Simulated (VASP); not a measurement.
Runs of VASP 6.6.1 on PrS2. It takes space group Fm-3m (No. 225, cubic). Conventional cell: a = 6.471 Å, b = 6.471 Å, c = 6.471 Å, α = 90.00°, β = 90.00°, γ = 90.00°. Pr (site symmetry m-3m) is surrounded by 8 S at 2.80 Å. S (site symmetry -43m) has 4 Pr at 2.80 Å as nearest neighbours. The cell comes from a database or a generator and needn't be the stable form of this composition.

```csv
spin,U,fixed moment (μB),gap on the mesh (eV),pressure (GPa),moment (μB)
"collinear, ferromagnetic start",Pr f U = 7 eV,-,none,0.6,1.19
"collinear, random start",Pr f U = 7 eV,-,none,3.3,1.59
"collinear, ferromagnetic start",Pr f U = 7 eV,2,-,(a),2.00
"collinear, random start",Pr f U = 4 eV,-,none,0.7,1.41
"collinear, zero start",Pr f U = 4 eV,-,none,0.4,1.41
"collinear, ferromagnetic start",Pr f U = 4 eV,1,-,0.4,1.00
"collinear, ferromagnetic start",Pr f U = 4 eV,-,none,0.7,1.41
```

Alike in all rows: task single point; level LDA+U; potentials or basis VASP PAW PBE potentials, release 64 (Pr, S); cell as given; k mesh 5 × 5 × 5; cutoff (eV) 520; smearing gaussian 0.05 eV.

Problem. Fill in the values left out.

Solution. (a) 3.8.

Caveats: the magnetic or orbital state may not be the lowest; the PAW data sets were made with another functional, which shifts forces and pressure a little; spin-orbit coupling is left out, which moves the levels of the heavy elements; the total moment is fixed, so each spin has its own Fermi level (some runs).

A k mesh can miss the band edges, and the runs leave out spin-orbit coupling on Pr.

A gap of «none» marks a metal or a gap under the smearing width.

Runs at the PBE level aren't shown here.

Cost: 7 timed runs behind this (LDA+U single point; inputs of 3 atoms) took 41 to 97 s of wall time each (median 60 s), on one MPI rank of Intel Xeon Platinum 8559C (Emerald Rapids). Launch command: `mpirun -np 1 vasp_std > vasp.out`. The hosts were shared with other jobs.
